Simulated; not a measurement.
A crystal relaxed with r2SCAN in a PAW code has space group P-43m (No. 215) and a = 5.995 Å.

```json
{"atom": "Xx", "site": "1a", "x": "0.0000", "y": "0.0000", "z": "0.0000"}
{"atom": "As", "site": "4e", "x": "0.2392", "y": "0.2392", "z": "0.2392"}
{"atom": "In", "site": "3c", "x": "0.5000", "y": "0.5000", "z": "0.0000"}
```

The r2SCAN gap is direct at Γ: 0.69 eV. The HSE06 gap is direct at Γ: 0.96 eV. The PBE gap is direct at Γ: 0.23 eV. Meshes: r2SCAN 4×4×4, HSE06 4×4×4, PBE 4×4×4.

Q: Which element is Xx?
A. Ga
B. Tl
C. Al
D. B

A: C. Xx is Al: AlIn₃As₄ as one 8-atom ordering (P-43m) on the zincblende lattice. Al is surrounded by 4 As at 2.48 Å; As is surrounded by 1 Al at 2.48 Å and 3 In at 2.64 Å; In is surrounded by 4 As at 2.64 Å.

Simulation only: spin-unpolarised, and no claim that this is the phase found in nature.

Spin-orbit coupling is left out, which matters wherever the heavy atoms make up the band edges.

The meshes of the hybrids are coarse, so their gaps aren't converged to the digits shown.

Timing: 6 timed runs behind this (inputs of 8 atoms) took 11 s to 5.9 min of wall time each (median 34 s), on 4 threads of AMD EPYC 7R43 (Zen 3). Among them: r2SCAN single point, 11 s; HSE06 single point, 5.4 min. This isn't a like-for-like benchmark. The hosts were shared with other jobs. The program was a development build.
